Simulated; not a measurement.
Method: DFT PBE, scalar-relativistic, plane waves, PAW. Settings: cutoff 420 eV, Γ-centred meshes spaced at most about 0.3 Å⁻¹, and about 0.25 Å⁻¹ or finer for metals (2π included), Gaussian smearing. No spin polarisation.

All energies are static (0 K, no zero-point motion).

Task: Which of these relaxed structures of Ti3SiPd is the lowest in energy?
A.

```
Ti Si Pd
1.0
     4.76513   -4.87723    0.00000
     4.76513    4.87723    0.00000
     0.00000    0.00000    3.48496
Ti Si Pd
6 2 2
Direct
  0.16200 0.83800 0.50000
  0.83800 0.16200 0.50000
  0.32220 0.32220 0.50000
  0.67780 0.67780 0.50000
  0.00000 0.50000 0.00000
  0.50000 0.00000 0.00000
  0.12784 0.12784 0.00000
  0.87216 0.87216 0.00000
  0.36655 0.63345 0.00000
  0.63345 0.36655 0.00000
```

B.

```
Ti Si Pd
1.0
     3.49658    0.00000    0.00000
     0.00000    3.49658    0.00000
     0.00000    0.00000    7.43219
Ti Si Pd
3 1 1
Direct
  0.50000 0.50000 0.33619
  0.50000 0.50000 0.66381
  0.00000 0.00000 0.00000
  0.00000 0.00000 0.50000
  0.50000 0.50000 0.00000
```

C.

```
Ti Si Pd
1.0
     4.50181    0.00000    0.00000
     0.00000    4.50181    0.00000
     0.00000    0.00000    4.91453
Ti Si Pd
3 1 1
Direct
  0.50000 0.00000 0.37855
  0.00000 0.50000 0.37855
  0.50000 0.50000 0.71795
  0.50000 0.50000 0.20933
  0.00000 0.00000 0.70630
```

Result: A. The next of these, B, lies 0.53 eV/atom higher. Forms: A Cmmm; B P4/mmm; C P4mm. Counting Pd or Ti atoms around Si (for each partner element, those within 1.25 times its shortest distance or 1.15 times the sum of covalent radii, where it is the nearest in units of that sum or under 1.3): A has Si 8; B has Si 8; C has Si 6. A holds Si–Si pairs (shortest 2.44 Å) (bonds between like non-metal atoms; other contacts aren't counted). All come from invented guesses.

Cells relaxed within their symmetry can be saddle points. Some candidate types were left out of the draw beforehand, so a known form may be missing.
